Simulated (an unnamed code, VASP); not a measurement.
## One calculation of ZrS2, two programs

POSCAR

```
ZrS2
1.0
    4.2754000000      0.0000000000      0.0000000000
   -2.1377000000      3.7026100000      0.0000000000
    0.0000000000      0.0000000000      3.6090000000
Zr S
1 2
Direct
    0.6666700000      0.3333300000      0.5000000000
    0.0000000000      0.0000000000      0.5000000000
    0.3333300000      0.6666700000      0.0000000000
```

Contents of INCAR.step1:

```
SYSTEM = ZrS2
PREC = Accurate
ENCUT = 520
EDIFF = 1E-5
ISMEAR = -1
SIGMA = 0.05
LREAL = .False.
LASPH = .True.
NELM = 80
ALGO = Normal
ISIF = 2
LWAVE = .True.
GGA = PE
```

The input INCAR.step2:

```
SYSTEM = ZrS2
PREC = Accurate
ENCUT = 520
EDIFF = 1E-7
ISMEAR = -1
SIGMA = 0.05
LREAL = .False.
LASPH = .True.
NELM = 80
ALGO = Normal
ISIF = 2
LWAVE = .False.
LCHARG = .False.
GGA = PE
LHFCALC = .True.
HFSCREEN = 0.2
AEXX = 0.25
PRECFOCK = Fast
ISTART = 1
```

File KPOINTS:

```
Automatic mesh
0
Gamma
  4 4 4
  0 0 0
```

File input.yaml:

```yaml
crystal:
  lattice:
    - [4.2754, 0.0, 0.0]
    - [-2.1377, 3.70261, 0.0]
    - [0.0, 0.0, 3.609]
  atoms:
    - { symbol: Zr, position: [0.66667, 0.33333, 0.5] }
    - { symbol: S, position: [0.0, 0.0, 0.5] }
    - { symbol: S, position: [0.33333, 0.66667, 0.0] }
hamiltonian:
  xc: { exchange: pbe, correlation: pbe, exx: { coeff: 0.25, omega: 0.2 } }
  pseudopotentials: { kind: paw }
kpoints:
  mp_grid: { grid: [4, 4, 4] }
scf:
  occupations: { method: fermi_dirac, width: 0.05 }
output:
  forces: true
  stress: true
  eigenvalues: true
```

The cell was built by a generator and needn't be a form met in nature.

Alike in both runs: task single point; functional HSE(alpha, omega); k mesh 4 × 4 × 4; occupations fermi-dirac, width 0.05 eV; no spin polarisation.

|  | VASP | unnamed code |
| --- | --- | --- |
| version | VASP 6.6.1 | unnamed code |
| potentials or method | VASP PAW PBE potentials, release 64 (Zr_sv, S) | unnamed-code PAW |
| plane-wave cutoff (eV) | 520 | 420 |
| valence electrons in the cell | 24 | 24 |

The unnamed code gave:

- gap on the k mesh at the Fermi level (eV): 0.55
- least direct gap on the mesh (eV): 0.55
- pressure (GPa): -2.2
- largest component of the traceless stress (GPa): 3.30

Question: Which values does VASP return?

Answer: gap on the k mesh at the Fermi level (eV): 0.56; least direct gap on the mesh (eV): 0.56; pressure (GPa): -2.3; largest component of the traceless stress (GPa): 3.31.

With one functional, cell and mesh, what is left measures potentials, basis and numerics.

Caveats: the k mesh is coarse (spacing up to 0.44 Å⁻¹), so the values aren't converged, least of all with exact exchange; the PAW data sets were made with another functional, which shifts forces and pressure a little (VASP); the PAW data sets come from PBE, with cores solved anew for the run's functional, which leaves a small shift of forces and pressure (unnamed code); the thresholds are loose for stress (unnamed code). A k mesh can miss the band edges.

Time and hardware:

- unnamed code: 18 s of wall time on 1 NVIDIA H100 GPU, with 2 threads of an AMD EPYC 7R13 (Zen 3).

Each time is that of a single run on a host shared with other jobs, which can slow it. A time includes anything else that the run computed. The unnamed code was a development build.
